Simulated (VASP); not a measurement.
Wanted: the native input for a VASP 6.6.1 run.

```yaml
Task: electric field gradients
Functional: PBE
Potentials_or_basis: VASP PAW PBE potentials, release 64 (Ag, Br)
Cutoff: 520 eV
k_mesh: 10 × 10 × 10
Occupations: fermi-dirac, width 0.05 eV
Spin: no spin polarisation
Dipole_correction: no
Further_INCAR_settings: ALGO = Normal; EDIFF = 1e-08; NBANDS = 16
```

The structure of AgBr lies in POSCAR:

```
AgBr
1.0
    0.0000000000      3.1565448017      3.1565448017
    3.1565448017      0.0000000000      3.1565448017
    3.1565448017      3.1565448017      0.0000000000
Ag Br
1 1
Direct
    0.0000000000      0.0000000000      0.0000000000
    0.2500000000      0.2500000000      0.2500000000
```

Measurements of this composition are mostly on another form, of space group No. 225.

These files were run (other wordings do the same):

INCAR

```
PREC = Accurate ; ENCUT = 520
EDIFF = 1E-8 ; ISMEAR = -1
SIGMA = 0.05 ; LREAL = False
LASPH = True ; NELM = 100
ALGO = Normal ; ISIF = 2
LWAVE = False ; LCHARG = False
GGA = PE ; LEFG = True
NBANDS = 16
```

KPOINTS

```
regular mesh
0
Gamma
  10 10 10
```

Potentials or basis: VASP PAW PBE potentials, release 64 (Ag, Br).

Launch:

```console
$ cat potpaw_PBE.64/Ag/POTCAR potpaw_PBE.64/Br/POTCAR > POTCAR
$ mpirun -np 1 vasp_std > vasp.out
```

It gave:

```yaml
Pressure: -0.1 GPa
Band_gap_on_the_k_mesh: 1.13 eV, direct
```

It took 43 s on 1 thread of Intel(R) Xeon(R) Platinum 8488C (Sapphire Rapids), on a shared host, peak memory 0.23 GiB.
